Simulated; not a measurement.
# ScF3 (ReO3-type structure)

The computed numbers are results of PBE, scalar-relativistic (no spin polarisation) in a plane-wave PAW code at 420 eV, 8×8×8 k-mesh, Gaussian smearing of 0.05 eV. The datasets are the program's generated set soft_2.

```yaml
crystal:
  lattice:
    - [4.06306, 0.00000, 0.00000]
    - [0.00000, 4.06306, 0.00000]
    - [0.00000, 0.00000, 4.06306]
  atoms:
    - { symbol: Sc, position: [0.00000, 0.00000, 0.00000] }
    - { symbol: F, position: [0.50000, 0.00000, 0.00000] }
    - { symbol: F, position: [0.00000, 0.00000, 0.50000] }
    - { symbol: F, position: [0.00000, 0.50000, 0.00000] }
```

The start was a prototype's sites filled with these elements; the Crystallography Open Database holds the compound in this structure. The ideal cubic cell shuts out tilts of the octahedra, which such structures often take.

Cell and atoms are those of this level's equilibrium.

Elastic constants come from the stress of slightly strained cells with relaxed atoms, in GPa, Voigt order xx, yy, zz, yz, xz, xy in the Cartesian frame of the vectors above.

```
232.4  18.2  18.2   0.0   0.0   0.0
 18.2 232.4  18.2   0.0   0.0   0.0
 18.2  18.2 232.4   0.0   0.0   0.0
  0.0   0.0   0.0  18.7   0.0   0.0
  0.0   0.0   0.0   0.0  18.7   0.0
  0.0   0.0   0.0   0.0   0.0  18.7
```

**Question.** Work out the Voigt, Reuss and Hill moduli.

**Answer.** Voigt: K = (C11 + C22 + C33 + 2(C12 + C13 + C23))/9 = 90 GPa, G = (C11 + C22 + C33 − C12 − C13 − C23 + 3(C44 + C55 + C66))/15 = 54 GPa. Reuss, from the compliances S = C⁻¹: K = 90 GPa, G = 28 GPa. Hill means: K = 90 GPa, G = 41 GPa.

**Question.** And Young's modulus, Poisson's ratio, Pugh's ratio and the anisotropy?

**Answer.** E = 9KG/(3K + G) = 107 GPa, ν = (3K − 2G)/(6K + 2G) = 0.30, K/G = 2.19 (over the 1.75 that Pugh's rule, made for metals, takes as the line between brittle and ductile), universal anisotropy index 5G_V/G_R + K_V/K_R − 6 = 4.7. The eigenvalues of C are 18.7, 18.7, 18.7, 214, 214, 269 GPa, all positive.

**Question.** What sound velocities and Debye temperature follow for a polycrystal?

**Answer.** With a density of 2.524 g/cm³ (mean mass 25.5 u, 16.77 Å³/atom), K = 89.6 and G = 41.0 GPa from the unrounded constants, v_l = √((K + 4G/3)/ρ) = 7560 m/s and v_t = √(G/ρ) = 4030 m/s. The mean [(1/v_l³ + 2/v_t³)/3]^(−1/3) is 4500 m/s, and θ_D = (ħ/k_B)(6π²/V)^(1/3) v_m ≈ 520 K, with V the volume an atom. This is the low-temperature, elastic estimate.

For a cubic crystal three numbers say it all: C11 = 232.4, C12 = 18.2, C44 = 18.7 GPa. K = (C11 + 2C12)/3 = 89.6 GPa. The two shear moduli are C44 and C′ = (C11 − C12)/2 = 107.1 GPa, so Zener's ratio C44/C′ is 0.17: the crystal is stiffest along ⟨100⟩ and softest along ⟨111⟩. The Cauchy pressure C12 − C44 is -0.5 GPa; pair forces would make it zero if every atom sat on a centre of inversion, as here.

The equation of state, an independent route, gives B0 = 90 GPa, against 90 GPa here.

Run time: 8.1 s on 4 threads of Arm Neoverse V2, on a shared host, peak memory 0.45 GiB.

The elastic response is that of an open, corner-linked framework: stiff along its Sc–F–Sc chains and compliant in shear between them. Strain along ⟨100⟩ must stretch or compress the short, strongly polar Sc–F bonds, hence the large C11, while the small C12 shows that perpendicular chains are only weakly coupled. A C44 shear leaves the chains straight and, to first order, the bond lengths unchanged. It alters mainly the F–Sc–F angles, which cost little energy around a formally d⁰ cation with largely ionic bonding. The near-zero Cauchy pressure fits this picture of mostly central forces, though cancelling many-body terms could give the same value.

With Voigt and Reuss shear moduli of 54 and 28 GPa, the polycrystalline sound velocities and Debye temperature depend noticeably on the averaging. The high K/G reflects the one soft shear and is no evidence of easy dislocation glide. Nor do these static constants account for the compound's well-known negative thermal expansion, which arises from transverse fluorine vibrations.
